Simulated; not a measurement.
# Settings compared: SrTl

Input:

```yaml
crystal:
  lattice:
    - [0.0, 3.181203, 3.181203]
    - [3.181203, 0.0, 3.181203]
    - [3.181203, 3.181203, 0.0]
  atoms:
    - { symbol: Sr, position: [0.0, 0.0, 0.0] }
    - { symbol: Tl, position: [0.5, 0.5, 0.5] }
  symmetry: { tolerance: 0.0003 }
kpoints:
  mp_grid: { grid: [5, 5, 5], shift: [0, 0, 0] }
magnetization:
  spin_polarized: false
scf:
  occupations: { method: fermi_dirac }
hamiltonian:
  pseudopotentials: { kind: paw }
  xc: r2scan
basis:
  ecutwfc: 500
output:
  forces: true
  stress: true
  eigenvalues: true
```

Launch command:

```bash
dft run input.yaml --threads 1 --pin off --max-ram 2560MiB --backend cpu --events-out ev --progress --plain --runs-dir out
```

Origin of the cell: a known structure type with other elements, at an estimated volume, so it need not be a known compound.

The smearing width isn't typed, so it takes its default of 0.1 eV.

Output of this run (shortened):

```
Pseudopotentials: kind: paw
Pseudopotential: Sr, paw, valence charge 10, recommended cutoff 500 eV (meta_gga), Sr.paw
Pseudopotential: Tl, paw, valence charge 13, recommended cutoff 500 eV (meta_gga), Tl.paw
Functional definition: r2SCAN
  exchange = r2scan_x(k0 = k0, k1 = k1, a1 = a1)
  correlation = r2scan_c
Crystal: 2 atoms, lattice volume = 64.388 Å³
Basis set: ecut = 500 eV, 1639 PW (Γ), exchange–correlation on 144×144×144 points (64 copies of the dense FFT grid, shifted against one another)
Bands: 16, of which v1, the nominal top of the filled ones, is band 12 counted from 1 (11 counted from 0)
Symmetry: 48 space group operations
Space group: Fm-3m (ITA 225), of the structure as read, at distance tolerance 1.2e-3 Å
[… 7 lines left out …]
Initial density: superposition of atomic densities (neutral atoms: chi_scale 0, normalization atom), corrected by the library's trained network
Functional: x = r2scan, c = r2scan; τ floored in thin density (d = 2e-4 eV/Å³)
SCF iter   1: F=—  HF=-15013.798053 eV  Δρ=6.41e-3  dr2=2.40e-2  dr2_τ=1.59e-2
SCF iter   2: F=—  HF=-15013.846300 eV  Δρ=1.85e-3  dr2=1.32e-3  dr2_τ=1.10e-3  defer=1
SCF iter   3: F=—  HF=-15013.846937 eV  Δρ=1.05e-3  dr2=3.13e-4  dr2_τ=4.44e-5  defer=1
SCF iter   4: F=—  HF=-15013.847253 eV  Δρ=1.14e-4  dr2=6.98e-6  dr2_τ=7.66e-7  defer=1
SCF iter   5: F=—  HF=-15013.847241 eV  Δρ=1.17e-5  dr2=1.15e-7  dr2_τ=2.98e-8  defer=1
SCF iter   6: F=-15013.847241 eV  HF=-15013.847241 eV  Δρ=5.63e-6  dr2=1.21e-8  dr2_τ=7.03e-10
SCF 1 converged in 6 iterations: F = -15013.847241 eV  dr2 = 1.21e-8
SCF converged after 6 iterations
Free energy (F): -15013.847241 eV
Harris-Foulkes:  -15013.847241 eV  (|F-HF|=2.31e-8)
Internal energy: -15013.781222 eV  (E = F + TS)
E sigma→0 (E₀):  -15013.814231 eV
Entropy (-TS):   -0.066019 eV (-33.009 meV/atom)
Fermi energy:    9.219317 eV
--- Per-component energies (eV) ---
  E_band       = -114.789241
  E_kinetic    = 583.234523
  E_local      = -1638.373666  (includes V_loc(G=0)·N_el)
  E_nonlocal   = 518.457354
  E_hartree    = 528.713014
  E_xc         = -382.947192
  E_vxc        = -336.020280  (∫ρ·V_xc dr)
  E_paw        = -12907.478712  (= ΣΔE_a)
  E_vpaw       = -321.318684  (= ΣTr[D̂ρ^β])
  E_aug_tail   = 0.000016  (compensation charges beyond the density's cutoff)
  E_vtau       = 21.803466  (kinetic-family band-sum trace: ∫τ·v_τ [+ j·A + Jᵃ·Aᵃ] dr)
  E_ewald      = -1716.280285
  E_core_change = 0.893724  (= ΣΔE_core)
  E_smearing   = -0.066019  (= −TS)
  Σ components = -15013.847241   (vs F -15013.847241, Δ=0.00e0)
--- Forces (eV/Å), atoms counted from 1 ---
  atom   1  Sr    -0.000000     0.000000     0.000000
  atom   2  Tl     0.000000     0.000000     0.000000
  max |Σ_I F_I| component: 0.0 eV/Å
--- Stress (GPa, compression-positive) ---
        7.680467      -0.000000       0.000000
       -0.000000       7.680467      -0.000000
        0.000000      -0.000000       7.680467
  P = ⅓ Tr σ = 7.6805 GPa (76.805 kbar)
```

The same input was run again with these changes:

1. `kpoints.mp_grid.grid` [5, 5, 5] → [6, 6, 6]; `scf.convergence.dr2_threshold` default → 1.0e-05
2. `scf.eigensolver.kind` default → davidson; `scf.initial_density.chi_scale` default → 0.3
3. `scf.n_extra_bands` default → 32; `basis.ecutwfc` 500 → "33.1 Ry"
4. `scf.n_extra_bands` default → 0; `scf.occupations` { method: fermi_dirac } → { method: fermi_dirac, width: 0.3 }; `scf.max_iter` default → 60

```json
{"run": "base", "end": "converged", "SCF iterations": "6", "P (GPa)": "7.68", "max force component (eV/Å)": "0.000", "moment (μB)": "–", "ΔE(σ→0) (meV/atom)": "0"}
{"run": "1", "end": "converged", "SCF iterations": "6", "P (GPa)": "7.64", "max force component (eV/Å)": "0.000", "moment (μB)": "–", "ΔE(σ→0) (meV/atom)": "2.07"}
{"run": "2", "end": "converged", "SCF iterations": "7", "P (GPa)": "7.68", "max force component (eV/Å)": "0.000", "moment (μB)": "–", "ΔE(σ→0) (meV/atom)": "0.00"}
{"run": "3", "end": "converged", "SCF iterations": "6", "P (GPa)": "7.68", "max force component (eV/Å)": "0.000", "moment (μB)": "–", "ΔE(σ→0) (meV/atom)": "0.50"}
{"run": "4", "end": "input refused", "SCF iterations": "0", "P (GPa)": "–", "max force component (eV/Å)": "–", "moment (μB)": "–", "ΔE(σ→0) (meV/atom)": "–"}
```

Energies are compared only where functional, datasets, charge and starting cell are the same.

Caveats of the base run: no moments, though an odd count or open d shells may carry them; no spin-orbit coupling, though heavy elements are present; the k mesh is coarse if the cell is a metal.

Run 1: the SCF threshold is loose for forces.
Run 3: the cutoff lies below the datasets' advice.

Time of the base run: 2.7 s on 1 thread of Arm Neoverse V2, on a shared host, peak memory 0.48 GiB, from the program's own first density.
